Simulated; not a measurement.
**NaIn: XPS core lines**

Cell: an entry of the Crystallography Open Database (COD), ions relaxed with PBE at fixed cell, repeated to a supercell; a hole's nearest image is 10.4 Å away.

Space group Fd-3m:1 (No. 227); a = 7.3320 Å.

```csv
site,Wyckoff,site symmetry,x,y,z
Na1,8a,-43m,0.0000,0.0000,0.0000
In17,8b,-43m,0.5000,0.5000,0.5000
```

One atom of each set is listed; the run and its k-mesh use a cell of 32 atoms with edges of 10.37, 10.37, 10.37 Å.

Method: Kohn–Sham DFT, PBE, plane waves and PAW, scalar-relativistic, 420 eV cutoff, Γ-centred 3×3×3 k-points, Fermi–Dirac smearing 0.05 eV.

Each value is a total-energy difference between the cell with one core hole and the ground state (ΔSCF), counted from the Fermi energy. The valence electrons get no spin in the cell with the hole, so they can't polarise against the unpaired core electron; that puts absolute values high, by some tenths of an eV and in some cases by about 1 eV.

Task: What binding energies does the calculation give for Na 1s, In 3d?

Result: 

```tsv
line	atom	first shell	E_B (eV)	j = l + ½ / j = l − ½ (eV)
Na 1s	1	10 In at 3.17–3.67 Å, 4 Na at 3.17 Å	1069.8	–
In 3d	17	10 Na at 3.17–3.67 Å, 4 In at 3.17 Å	443.3	440.2 / 447.8
```

For p, d and f shells E_B is the weighted mean of the two lines, whose splitting comes from the free atom's Dirac orbitals.

Absolute PBE values can be off by an eV or more, and the 3d and 4f lines of heavy atoms by several eV. Multiplets, satellites and widths aren't calculated.

The run took 8.6 min of wall time (8.6 min of CPU time) and 1.6 GiB at its peak, on 1 thread of Arm Neoverse N1 (aarch64; 36 cores open to the job, memory cap 3.0 GiB, no GPU), a shared host with a load of 0.9 a core.
